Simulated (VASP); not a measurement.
# C (Pm-3m) in VASP: a series of runs

Runs on C. Level: PBE. Tasks: electric field gradients.

All numbers are computed with VASP 6.6.1; they aren't measurements. Logs are shortened: lines on timing, memory, paths and dates and some standing lists are left out, and cuts for length are marked.

### Step 1. The crystal as given

The structure is cubic, space group Pm-3m (No. 221). The conventional cell has a = 1.776 Å, b = 1.776 Å, c = 1.776 Å, α = 90.00°, β = 90.00°, γ = 90.00°. C (site symmetry m-3m) has 6 C at 1.78 Å as nearest neighbours.

This isn't the form of C at room conditions, which is graphite.

### Step 2. Electric field gradients, PBE (volume scaled by 0.98, PAW files)

Input file INCAR:

```
SYSTEM = C
ALGO     = Normal         ! electronic algorithm
EDIFF    = 1E-8           ! SCF threshold, eV
ENCUT    = 520            ! plane-wave cutoff, eV
GGA      = PE             ! functional
ISIF     = 2              ! what is computed and relaxed
ISMEAR   = -1             ! smearing method
LASPH    = .True.         ! aspherical terms in the spheres
LCHARG   = .False.        ! write CHGCAR
LEFG     = .True.       
LREAL    = .False.        ! projectors in reciprocal space
LWAVE    = .False.        ! write WAVECAR
NBANDS   = 8              ! bands
NELM     = 100            ! most SCF steps
PREC     = Accurate       ! precision mode
SIGMA    = 0.03           ! smearing width, eV
```

Input file KPOINTS:

```
k-points
0
Gamma
  15 15 15
  0 0 0
```

Input file POSCAR:

```
C
1.0
    1.7636463210      0.0000000000      0.0000000000
    0.0000000000      1.7636463210      0.0000000000
    0.0000000000      0.0000000000      1.7636463210
C
1
Direct
    0.0000000000      0.0000000000      0.0000000000
```

Potentials or basis: VASP PAW PBE potentials, release 64 (C).

Command:

```console
$ cat potpaw_PBE.64/C/POTCAR > POTCAR
$ mpirun -np 1 vasp_std > vasp.out
```

OUTCAR:

```text
SYSTEM = C
   EDIFF = 1E-8
   ENCUT = 520
   GGA = PE
   ISIF = 2
   ISMEAR = -1
   LASPH = .True.
   LREAL = .False.
   NELM = 100
   PREC = Accurate

 ion  position               nearest neighbor table
   1  0.000  0.000  0.000-

  LATTYP: Found a simple cubic cell.
 ALAT       =     1.7636463210

  Lattice vectors:

 A1 = (   1.7636463210,   0.0000000000,   0.0000000000)
 A2 = (   0.0000000000,   1.7636463210,   0.0000000000)
 A3 = (   0.0000000000,   0.0000000000,   1.7636463210)

Analysis of symmetry for initial positions (statically):
=====================================================================
 Subroutine PRICEL returns:
 Original cell was already a primitive cell.

 Routine SETGRP: Setting up the symmetry group for a
 simple cubic supercell.

 Subroutine GETGRP returns: Found 48 space group operations
 (whereof 48 operations were pure point group operations)
 out of a pool of 48 trial point group operations.

The static configuration has the point symmetry O_h .

Analysis of symmetry for dynamics (positions and initial velocities):
=====================================================================
 Subroutine PRICEL returns:
 Original cell was already a primitive cell.

 Routine SETGRP: Setting up the symmetry group for a
 simple cubic supercell.

 Subroutine GETGRP returns: Found 48 space group operations
 (whereof 48 operations were pure point group operations)
 out of a pool of 48 trial point group operations.

The dynamic configuration has the point symmetry O_h .

 Subroutine INISYM returns: Found 48 space group operations
 (whereof 48 operations are pure point group operations),
 and found     1 'primitive' translations

----------------------------------------------------------------------------------------

                                     Primitive cell

  volume of cell :       5.4857

  direct lattice vectors                    reciprocal lattice vectors
     1.763646321  0.000000000  0.000000000     0.567007108  0.000000000  0.000000000
     0.000000000  1.763646321  0.000000000     0.000000000  0.567007108  0.000000000
     0.000000000  0.000000000  1.763646321     0.000000000  0.000000000  0.567007108

  length of vectors
     1.763646321  1.763646321  1.763646321     0.567007108  0.567007108  0.567007108

  position of ions in fractional coordinates (direct lattice)
     0.000000000  0.000000000  0.000000000

  ion indices of the primitive-cell ions
   primitive index   ion index
                 1           1

----------------------------------------------------------------------------------------

 KPOINTS: k-points

Automatic generation of k-mesh.
 Grid dimensions read from file:
 generate k-points for:   15   15   15

 Generating k-lattice:

  Cartesian coordinates                     Fractional coordinates (reciprocal lattice)
     0.037800474  0.000000000  0.000000000     0.066666667  0.000000000  0.000000000
     0.000000000  0.037800474  0.000000000     0.000000000  0.066666667  0.000000000
     0.000000000  0.000000000  0.037800474     0.000000000  0.000000000  0.066666667

  Length of vectors
     0.037800474  0.037800474  0.037800474

  Shift w.r.t. Gamma in fractional coordinates (k-lattice)
     0.000000000  0.000000000  0.000000000

 Subroutine IBZKPT returns following result:
 ===========================================

 Found    120 irreducible k-points:

 Following reciprocal coordinates:
            Coordinates               Weight
  0.000000  0.000000  0.000000      1.000000
  0.066667  0.000000  0.000000      6.000000
  0.133333  0.000000  0.000000      6.000000
  0.200000  0.000000  0.000000      6.000000
  0.266667  0.000000  0.000000      6.000000
  0.333333  0.000000  0.000000      6.000000
[... 16 lines left out ...]
  0.266667  0.200000  0.000000     24.000000
  0.333333  0.200000  0.000000     24.000000
 [... further k-points ...]
   k-points           NKPTS =    120   k-points in BZ     NKDIM =    120   number of bands    NBANDS=      8
   number of dos      NEDOS =    301   number of ions     NIONS =      1
   total plane-waves  NPLWV =   2744
   dimension x,y,z NGX =    14 NGY =   14 NGZ =   14
   dimension x,y,z NGXF=    28 NGYF=   28 NGZF=   28
   ions per type =               1
   NGX,Y,Z   is equivalent  to a cutoff of  13.20, 13.20, 13.20 a.u.
   NGXF,Y,Z  is equivalent  to a cutoff of  26.39, 26.39, 26.39 a.u.
 SYSTEM =  C
   PREC   = accura    normal or accurate (medium, high low for compatibility)
   ISTART =      0    job   : 0-new  1-cont  2-samecut
   ICHARG =      2    charge: 1-file 2-atom 10-const
   ISPIN  =      1    spin polarized calculation?
   LNONCOLLINEAR =      F non collinear calculations
   LSORBIT =      F    spin-orbit coupling
   LASPH  =      T    aspherical Exc in radial PAW
   ENCUT  =  520.0 eV  38.22 Ry    6.18 a.u.   3.28  3.28  3.28*2*pi/ulx,y,z
   NELM   =    100;   NELMIN=  2; NELMDL= -5     # of ELM steps
   EDIFF  = 0.1E-07   stopping-criterion for ELM
   LREAL  =      F    real-space projection
   EDIFFG = 0.1E-06   stopping-criterion for IOM
   NSW    =      0    number of steps for IOM
   IBRION =     -1    ionic relax: 0-MD 1-quasi-New 2-CG
   NFREE  =      0    steps in history (QN), initial steepest desc. (CG)
   ISIF   =      2    stress and relaxation
   ISYM   =      2    0-nonsym 1-usesym 2-fastsym
   POTIM  = 0.5000    time-step for ionic-motion
   TEBEG  =    0.0;   TEEND  =   0.0 temperature during run
   PSTRESS=    0.0 pullay stress
   NELECT =       4.0000    total number of electrons
   NUPDOWN=      -1.0000    fix difference up-down
   EMIN   =  10.00;   EMAX   =-10.00  energy-range for DOS
   EFERMI =   0.00;   METHOD = LEGACY
   ISMEAR =    -1;   SIGMA  =   0.03  broadening in eV -4-tet -1-fermi 0-gaus
   EFERMI_NEDOS =   21; number of points for ismear=-14 and -15
   IALGO  =     38    algorithm
   IMIX   =      4    mixing-type and parameters
     AMIX     =   0.40;   BMIX     =  1.00
     AMIX_MAG =   1.60;   BMIX_MAG =  1.00
  volume/ion in A,a.u.               =       5.49        37.02
  Fermi-wavevector in a.u.,A,eV,Ry     =   1.473500  2.784510 29.540981  2.171201
  Thomas-Fermi vector in A             =   2.588385
   LORBIT       =      0    0 simple, 1 ext, 2 COOP (PROOUT), +10 PAW based schemes
   GGA     = PE    functional components
   LHFCALC =     F    Hartree Fock is set to
   AEXX    =    0.0000 exact exchange contribution
   IVDW    =     0    specifies the selected vdW correction
   LEPSILON=     F    determine dielectric tensor
   LRPA    =     F    only Hartree local field effects (RPA)
 non-spin polarized calculation
  energy-cutoff  :      520.00
  volume of cell :        5.49
 maximum number of plane-waves:       157
 NGX is ok and might be reduce to    14
   NGX =  7   NGY =  7   NGZ =  7

 number of electron       4.0000000 magnetization

 Free energy of the ion-electron system (eV)
  ---------------------------------------------------
  ext. energy  EPLUGINS =         0.00000000
  ---------------------------------------------------
  free energy    TOTEN  =        -6.46349411 eV

  energy without entropy =       -6.46217497  energy(sigma->0) =       -6.46283454

 E-fermi :  11.0090     XC(G=0): -13.9120

 val. band max:       11.0058954145   @ k =   0.4000   0.4000   0.3333
 cond. band min:      11.0477131600   @ k =   0.4667   0.4000   0.2000
 fundamental gap:      0.0418177455
 Fermi energy:        11.0089794230

 k-point     1 :       0.0000    0.0000    0.0000
  band No.  band energies     occupation
      1     -11.2500      2.00000
      2      20.5859      0.00000
      3      20.5859      0.00000
      4      20.5859      0.00000
      5      36.7933      0.00000
      6      36.7933      0.00000
      7      42.6413      0.00000
      8      67.7167      0.00000

 k-point     2 :       0.0667    0.0000    0.0000
  band No.  band energies     occupation
      1     -11.0739      2.00000
      2      19.3008      0.00000
      3      20.7048      0.00000
      4      20.7048      0.00000
      5      36.9914      0.00000
      6      38.1859      0.00000
      7      42.6333      0.00000
      8      66.6086      0.00000
[... 221 lines left out ...]
 k-point    23 :       0.2667    0.2000    0.0000
  band No.  band energies     occupation
      1      -6.8878      2.00000
      2      10.0531      2.00000
      3      16.1263      0.00000
      4      23.1929      0.00000
      5      37.1780      0.00000
      6      44.6535      0.00000
      7      51.5350      0.00000
      8      55.1285      0.00000

 k-point    24 :       0.3333    0.2000    0.0000
  band No.  band energies     occupation
      1      -5.3388      2.00000
      2       7.0176      2.00000
      3      16.9247      0.00000
      4      23.8621      0.00000
      5      34.9215      0.00000
      6      45.9800      0.00000
      7      53.1594      0.00000
      8      53.9281      0.00000

 [... further k-points ...]

------------------------ aborting loop because EDIFF is reached ----------------------------------------

  FORCE on cell =-STRESS in cart. coord.  units (eV):
  Direction    XX          YY          ZZ          XY          YZ          ZX
  --------------------------------------------------------------------------------------
  -------------------------------------------------------------------------------------
  Total        0.2233779      0.2233779      0.2233779     -0.0000000      0.0000000     -0.0000000
  in kB       65.2403638     65.2403638     65.2403638     -0.0000000      0.0000000     -0.0000000
  external PRESSURE =      65.2403638 kB  Pullay stress =       0.0000000 kB

 VOLUME and BASIS-vectors are now :
 -----------------------------------------------------------------------------
  energy-cutoff  :      520.00
  volume of cell :        5.49
      direct lattice vectors                 reciprocal lattice vectors
     1.763646321  0.000000000  0.000000000     0.567007108  0.000000000  0.000000000
     0.000000000  1.763646321  0.000000000     0.000000000  0.567007108  0.000000000
     0.000000000  0.000000000  1.763646321     0.000000000  0.000000000  0.567007108

 POSITION                                       TOTAL-FORCE (eV/Angst)
 -----------------------------------------------------------------------------------
      0.00000      0.00000      0.00000         0.000000      0.000000      0.000000
 -----------------------------------------------------------------------------------
    total drift:                               -0.000000     -0.000000     -0.000000

  FREE ENERGIE OF THE ION-ELECTRON SYSTEM (eV)
  ---------------------------------------------------
  free  energy   TOTEN  =        -6.4634941119 eV

  energy  without entropy=       -6.4621749693  energy(sigma->0) =       -6.46283454

 Electric field gradients (V/A^2)
---------------------------------------------------------------------
 ion       V_xx      V_yy      V_zz      V_xy      V_xz      V_yz
---------------------------------------------------------------------
   1       0.000    -0.000     0.000     0.000     0.000    -0.000
---------------------------------------------------------------------

 Electric field gradients after diagonalization (V/A^2)
 (convention: |V_zz| > |V_xx| > |V_yy|)
----------------------------------------------------------------------
 ion       V_xx      V_yy      V_zz     asymmetry (V_yy - V_xx)/ V_zz
----------------------------------------------------------------------
   1      -0.000     0.000     0.000       0.455
----------------------------------------------------------------------

           NMR quadrupolar parameters

 Cq : quadrupolar parameter    Cq=e*Q*V_zz/h
 eta: asymmetry parameters     (V_yy - V_xx)/ V_zz
 Q  : nuclear electric quadrupole moment in mb (millibarn)
----------------------------------------------------------------------
 ion       Cq(MHz)       eta       Q (mb)
----------------------------------------------------------------------
   1       0.000       0.455       1.000
----------------------------------------------------------------------
```

It took 1.8 s on 1 thread of Intel Xeon 6975P-C (Granite Rapids), shared host; peak memory 0.1 GiB.

Results:

| Quantity | Value |
| --- | --- |
| Free energy | -6.4635 eV |
| Pressure | 6.5 GPa |
| Band gap on the k mesh | none (metal or under the smearing width) |

Levels at points of the mesh, in eV from the Fermi level:
| k point | band 1 | band 2 | band 3 | band 4 | band 5 |
| --- | --- | --- | --- | --- | --- |
| (0.00, 0.00, 0.00) | -22.26 | 9.58 | 9.58 | 9.58 | 25.78 |

Electric field gradients, principal values (V/Å²):
| atom | Vxx | Vyy | Vzz |
| --- | --- | --- | --- |
| 1 C | 0.000 | 0.000 | 0.000 |

### Step 3. Electric field gradients, PBE

Input file INCAR:

```
PREC = Accurate
ENCUT = 520
EDIFF = 1E-8
ISMEAR = -1
SIGMA = 0.03
LREAL = False
LASPH = True
NELM = 100
ALGO = Fast
ISIF = 2
LWAVE = False
LCHARG = False
GGA = PE
LEFG = True
NBANDS = 8
```

Input file KPOINTS:

```
regular mesh
0
Gamma
  15 15 15
```

Input file POSCAR:

```
C
1.0
    1.7755632117      0.0000000000      0.0000000000
    0.0000000000      1.7755632117      0.0000000000
    0.0000000000      0.0000000000      1.7755632117
C
1
Direct
    0.0000000000      0.0000000000      0.0000000000
```

Potentials or basis: VASP PAW PBE potentials, release 64 (C).

Command:

```console
$ cat potpaw_PBE.64/C/POTCAR > POTCAR
$ mpirun -np 1 vasp_std > vasp.out
```

OUTCAR:

```text
PREC = Accurate
   ENCUT = 520
   EDIFF = 1E-8
   ISMEAR = -1
   LREAL = False
   LASPH = True
   NELM = 100
   ISIF = 2
   GGA = PE

 ion  position               nearest neighbor table
   1  0.000  0.000  0.000-

  LATTYP: Found a simple cubic cell.
 ALAT       =     1.7755632117

  Lattice vectors:

 A1 = (   1.7755632117,   0.0000000000,   0.0000000000)
 A2 = (   0.0000000000,   1.7755632117,   0.0000000000)
 A3 = (   0.0000000000,   0.0000000000,   1.7755632117)

Analysis of symmetry for initial positions (statically):
=====================================================================
 Subroutine PRICEL returns:
 Original cell was already a primitive cell.

 Routine SETGRP: Setting up the symmetry group for a
 simple cubic supercell.

[... 446 lines left out ...]
  in kB        1.0996573      1.0996573      1.0996573      0.0000000      0.0000000      0.0000000
  external PRESSURE =       1.0996573 kB  Pullay stress =       0.0000000 kB

 VOLUME and BASIS-vectors are now :
 -----------------------------------------------------------------------------
  energy-cutoff  :      520.00
  volume of cell :        5.60
      direct lattice vectors                 reciprocal lattice vectors
     1.775563212  0.000000000  0.000000000     0.563201576  0.000000000  0.000000000
     0.000000000  1.775563212  0.000000000     0.000000000  0.563201576  0.000000000
     0.000000000  0.000000000  1.775563212     0.000000000  0.000000000  0.563201576

 POSITION                                       TOTAL-FORCE (eV/Angst)
 -----------------------------------------------------------------------------------
      0.00000      0.00000      0.00000         0.000000      0.000000      0.000000
 -----------------------------------------------------------------------------------
    total drift:                               -0.000000     -0.000000     -0.000000

  FREE ENERGIE OF THE ION-ELECTRON SYSTEM (eV)
  ---------------------------------------------------
  free  energy   TOTEN  =        -6.4658824341 eV

  energy  without entropy=       -6.4644804922  energy(sigma->0) =       -6.46518146

 Electric field gradients (V/A^2)
---------------------------------------------------------------------
 ion       V_xx      V_yy      V_zz      V_xy      V_xz      V_yz
---------------------------------------------------------------------
   1       0.000    -0.000     0.000    -0.000    -0.000    -0.000
---------------------------------------------------------------------

 Electric field gradients after diagonalization (V/A^2)
 (convention: |V_zz| > |V_xx| > |V_yy|)
----------------------------------------------------------------------
 ion       V_xx      V_yy      V_zz     asymmetry (V_yy - V_xx)/ V_zz
----------------------------------------------------------------------
   1       0.000    -0.000     0.000      -0.768
----------------------------------------------------------------------

           NMR quadrupolar parameters

 Cq : quadrupolar parameter    Cq=e*Q*V_zz/h
 eta: asymmetry parameters     (V_yy - V_xx)/ V_zz
 Q  : nuclear electric quadrupole moment in mb (millibarn)
----------------------------------------------------------------------
 ion       Cq(MHz)       eta       Q (mb)
----------------------------------------------------------------------
   1       0.000      -0.768       1.000
----------------------------------------------------------------------
```

OSZICAR:

```text
N       E                     dE             d eps       ncg     rms          rms(c)
DAV:   1    -0.512867684065E+01   -0.51287E+01   -0.26411E+03  2208   0.500E+02
DAV:   2    -0.647150188794E+01   -0.13428E+01   -0.12592E+01  2576   0.272E+01
DAV:   3    -0.647471668137E+01   -0.32148E-02   -0.32143E-02  2176   0.135E+00
DAV:   4    -0.647471723478E+01   -0.55341E-06   -0.55279E-06  2968   0.166E-02
DAV:   5    -0.647471723496E+01   -0.18031E-09   -0.64867E-10  2200   0.763E-05    0.192E+00
RMM:   6    -0.646546347504E+01    0.92538E-02   -0.51913E-03  1920   0.541E-01    0.119E+00
RMM:   7    -0.646577598983E+01   -0.31251E-03   -0.10616E-02  2038   0.822E-01    0.133E-01
RMM:   8    -0.646589053703E+01   -0.11455E-03   -0.23103E-04  2032   0.156E-01    0.226E-02
RMM:   9    -0.646588172813E+01    0.88089E-05   -0.46156E-06  2122   0.214E-02    0.481E-03
RMM:  10    -0.646588241588E+01   -0.68774E-06   -0.99957E-08  2139   0.350E-03    0.857E-04
RMM:  11    -0.646588244083E+01   -0.24951E-07   -0.22416E-08  2147   0.136E-03    0.447E-05
RMM:  12    -0.646588243405E+01    0.67720E-08   -0.61988E-10  1669   0.273E-04
   1 F= -.64658824E+01 E0= -.64651815E+01  d E =-.140194E-02
```

stdout:

```text
POSCAR found type information on POSCAR C
 POSCAR found :  1 types and       1 ions
 scaLAPACK will be used
 LDA part: xc-table for (Slater+PW92), standard interpolation
 POSCAR, INCAR and KPOINTS ok, starting setup
 FFT: planning ... GRIDC
 FFT: planning ... GRID_SOFT
 FFT: planning ... GRID
 WAVECAR not read
 entering main loop
ion   1
```

Wall time 1.6 s (1 thread of Intel Xeon 6975P-C (Granite Rapids), shared host); peak memory 0.11 GiB.

Results:

* Free energy: -6.4659 eV
* Pressure: 0.1 GPa
* Band gap on the k mesh: none (metal or under the smearing width)

Levels at points of the mesh, in eV from the Fermi level:
| k point | band 1 | band 2 | band 3 | band 4 | band 5 | band 6 |
| --- | --- | --- | --- | --- | --- | --- |
| (0.00, 0.00, 0.00) | -21.92 | 9.44 | 9.44 | 9.44 | 25.61 | 25.61 |

Electric field gradients, principal values (V/Å²):
```csv
atom,Vxx,Vyy,Vzz
1 C,0.000,0.000,0.000
```
